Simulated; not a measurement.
Structure: ZrS₂, 3R-MoS2 type, at its r2SCAN+rVV10 minimum. It is trigonal, R3m (No. 160); a = 3.565 Å, c = 18.518 Å in the conventional setting, 22.64 Å³ an atom. Zr is surrounded by 6 S at 2.58–2.59 Å; S is surrounded by 3 Zr at 2.59 Å; S is surrounded by 3 Zr at 2.58 Å.

```cif
data_structure
_symmetry_space_group_name_H-M 'P 1'
_symmetry_Int_Tables_number 1
_cell_length_a 6.5069
_cell_length_b 6.5069
_cell_length_c 6.5069
_cell_angle_alpha 31.796
_cell_angle_beta 31.796
_cell_angle_gamma 31.796
_cell_volume 67.93
loop_
_atom_site_label
_atom_site_type_symbol
_atom_site_fract_x
_atom_site_fract_y
_atom_site_fract_z
_atom_site_occupancy
Zr1 Zr 0.99988 0.99988 0.99988 1
S1 S 0.41789 0.41789 0.41789 1
S2 S 0.24889 0.24889 0.24889 1
```

The questions ask for values computed with a PAW code on this geometry. These are computed values for a non-magnetic cell that may be hypothetical; none is a measurement.

**Question.** What gap does r2SCAN give, and where are the band edges?

**Answer.** With r2SCAN the valence top lies at Γ and the conduction bottom at k = (1/8, 1/8, -1/2), 0.46 eV higher; the smallest vertical gap, at L–Γ (0.30 of the way from L), is 1.28 eV.

**Question.** How does the gap change from r2SCAN to PBE (8×8×8)?

**Answer.** The PBE gap is indirect, 0.19 eV (Γ to k = (1/4, 1/4, -3/8)), below the direct gap of 0.99 eV at L–Γ (0.30 of the way from L). The gap differs by -0.27 eV from r2SCAN's.

**Question.** What does PBE+SOC give for the gap (8×8×8 mesh)?

**Answer.** PBE+SOC gives an indirect gap of 0.19 eV, from Γ to k = (1/4, 1/4, -3/8); the least direct gap is 0.98 eV at k = (0, 1/8, -1/4). Spin-orbit coupling itself accounts for 0.00 eV. The gap differs by -0.27 eV from r2SCAN's.

**Question.** Estimate the gap with HSE06 on 6×6×6.

**Answer.** The HSE06 gap is indirect, 0.94 eV (Γ to k = (1/4, 1/4, -3/8)), below the direct gap of 1.82 eV at L–Γ (0.30 of the way from L). The gap differs by +0.48 eV from r2SCAN's.

**Question.** What does HSE06+SOC give for the gap (4×4×4 mesh)?

**Answer.** HSE06+SOC gives an indirect gap of 0.95 eV, from Γ to k = (1/4, 1/4, -3/8); the least direct gap is 1.82 eV at L–Γ (0.30 of the way from L). The gap differs by +0.49 eV from r2SCAN's.

**Question.** Order these levels by the gap that they give, smallest first.
A. PBE0
B. PBE
C. r2SCAN
D. DDH-PBE0
E. LDA
F. HSE06

**Answer.** E (0.06 eV), B (0.19 eV), C (0.46 eV), D (0.83 eV), F (0.94 eV), A (1.62 eV).

**Question.** What does G0W0@PBE with 202 empty bands, a screening cutoff of 120 eV and a 4×4×4 mesh give?

**Answer.** 0.94 eV (the shift on the mesh added to PBE's least gap). G0W0 moves the gap on the mesh from 0.27 eV (PBE) to 1.02 eV (Γ to k = (1/4, 1/4, -1/4)). Renormalisation factors Z lie between 0.69 and 0.74. G0W0 here is at a finite number of bands, screening cutoff and k mesh, not at the basis limit.

**Question.** Going by these computed values, what does each step up buy?

**Answer.** Taking G0W0@PBE (202 empty bands, 120 eV, 4×4×4), 0.94 eV, as the yardstick (a computed one, not at the basis limit), HSE06 comes nearest, 0.00 eV off, at about 20 times r2SCAN's cost; G0W0 itself took about 13 times r2SCAN's cost. The others: DDH-PBE0 -0.11, r2SCAN -0.48, PBE0 +0.68, PBE -0.75, LDA -0.88 eV. The yardstick's own error is a tenth of an eV or more. r2SCAN covers 36 % of the step from PBE to HSE06, while HSE06 needs about 20 times r2SCAN's cost (on a coarser mesh). All these functionals give a gap of the same kind, indirect.

Only the levels marked +SOC include spin-orbit coupling.

Where an edge lies off the special points, it is a point of the mesh or the k point where a search put PBE's edge or least direct gap, reused for the other functionals, whose own edges may lie a little apart; PBE's own value is read along its path and can be a few hundredths of an eV high.

Coordinates of k points refer to the reciprocal vectors of the primitive cell of the runs.

The meshes of the hybrids are coarse, so their gaps aren't converged to the digits shown.

Cost: 12 timed runs behind this (inputs of 3 atoms) took 7.9 s to 9.9 min of wall time each (median 2.5 min), on 2 threads (processor not recorded). Among them: LDA single point, 7.9 s; PBE band structure, 11 s; r2SCAN single point, 20 s; r2SCAN+rVV10 relaxation, 2.6 min; PBE0 single point, 6.5 min; HSE06 single point, 6.8 min. Each time covers all that its run computed. The program was a development build.
